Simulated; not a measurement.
Computed with DFT PBE, scalar-relativistic, plane waves, PAW. Settings: cutoff 420 eV, Γ-centred meshes spaced at most about 0.3 Å⁻¹, and about 0.25 Å⁻¹ or finer for metals (2π included), Gaussian smearing. No spin polarisation in the final relaxations.

These are static total energies at zero pressure.

Two relaxed structures of SbAsN₂:

A. Space group P-4m2 (No. 115), tetragonal, a = 3.026 Å, c = 6.538 Å. Sb has 4 N at 2.66 Å and 4 Sb at 3.03 Å; As has 4 N at 1.86 Å; around N lie 2 As at 1.86 Å and 2 Sb at 2.66 Å.

B. Space group P-6m2 (No. 187), hexagonal, a = 3.169 Å, c = 6.766 Å. Sb has 6 N at 2.24 Å; As has 2 N at 2.09 Å; N is surrounded by 1 As at 2.09 Å, 3 Sb at 2.24 Å and 1 N at 2.60 Å.

Question: Which form is favoured at zero pressure, and by what margin per atom?

Answer: A is lower, by 187 meV/atom. A has space group P-4m2 (No. 115), 15.0 Å³/atom and no gap on its mesh; B has space group P-6m2 (No. 187), 14.7 Å³/atom and no gap. Counting N atoms around As and Sb (those within 1.25 times the shortest such distance or 1.15 times the sum of covalent radii; the shortest distance is added where it is long for a bond), A has Sb 4 from 2.7 Å, As 4 and B has Sb 6, As 2. A holds Sb–Sb nets (shortest 3.03 Å); in B the shortest Sb–Sb distance is 3.17 Å, near bonding range too. Even the lower one lies +0.71 eV/atom against the reference forms of the elements (uncorrected), so neither is stable at this level. Both come from invented guesses. A third cell relaxed alike, in I-4m2, lies 72 meV/atom below the lower of the two; the P-4m2 cell fell into it when its atoms were moved at random.

Spin–orbit coupling, which can matter for Sb, is left out. Cells relaxed within their symmetry can be saddle points.

Cost: 3 of the runs behind this (PBE cell relaxation; inputs of 4 atoms) took 2.3 to 8 min of wall time each, on one thread of Intel Xeon at 2.7 GHz. Launch command: `dft run input.yaml --threads 1 --pin off --max-ram 2560MiB --backend cpu --events-out ev --progress --plain --runs-dir out`. The hosts were shared with other jobs. The program was a development build.
